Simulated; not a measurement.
This YF3 structure is the end of a relaxation. The cell was found from a structure generator's guess, not taken from experiment.

The calculation used DFT PBE, scalar-relativistic, plane waves, PAW. Cutoff 420 eV, Γ-centred mesh, Gaussian smearing, no spin polarisation.

```cif
data_structure
_symmetry_space_group_name_H-M 'P 1'
_symmetry_Int_Tables_number 1
_cell_length_a 6.4048
_cell_length_b 6.4048
_cell_length_c 6.4048
_cell_angle_alpha 96.719
_cell_angle_beta 96.719
_cell_angle_gamma 139.995
_cell_volume 158.71
loop_
_atom_site_label
_atom_site_type_symbol
_atom_site_fract_x
_atom_site_fract_y
_atom_site_fract_z
_atom_site_occupancy
Y1 Y 0.00000 0.00000 0.00000 1
Y2 Y 0.75000 0.25000 0.50000 1
F1 F 0.50000 0.50000 0.00000 1
F2 F 0.87500 0.62500 0.75000 1
F3 F 0.87500 0.12500 0.25000 1
F4 F 0.87500 0.12500 0.75000 1
F5 F 0.37500 0.12500 0.25000 1
F6 F 0.25000 0.75000 0.50000 1
```

The zero of energy is the elements' standard structures at the same level (F₂ as a molecule); no fitted shifts are applied.

Task: What space group does it have?

Result: I4_1/amd (No. 141). Conventional cell: a = 8.511 Å, c = 4.382 Å. Y has 6 F at 2.19–2.20 Å; F on a site of symmetry -4m2 has 2 Y at 2.19 Å and 4 F at 2.69 Å; F on a site of symmetry 2/m has 2 Y at 2.20 Å and 2 F at 2.69 Å.

Task: How far does it lie from the elements in energy?

Result: −4.049 eV/atom. It lies below the elements, which doesn't yet make it stable against other compounds or structures.

Task: Is it a metal?

Result: No, the gap on the 6×6×6 mesh is 6.60 eV.

The last run used a 6×6×6 mesh for its 8-atom cell and Gaussian smearing of 0.02 eV. Kohn–Sham gaps at this level usually fall short of measured ones. A later test with randomly moved atoms led to a structure 7 meV/atom lower, so this end is a saddle point or a shallow minimum.

Wall-clock times with 8 atoms in the input, where recorded: PBE single point, 1.4 s; PBE cell relaxation, 6.5 s. They ran on 4 threads of Arm Neoverse V2. Launch command: `dft run input.yaml --threads 4 --pin off --max-ram 8192MiB --backend cpu --events-out ev --progress --plain --runs-dir out`. Each time covers all that its run computed. The hosts were shared, so the times are rough. The program was a development build.
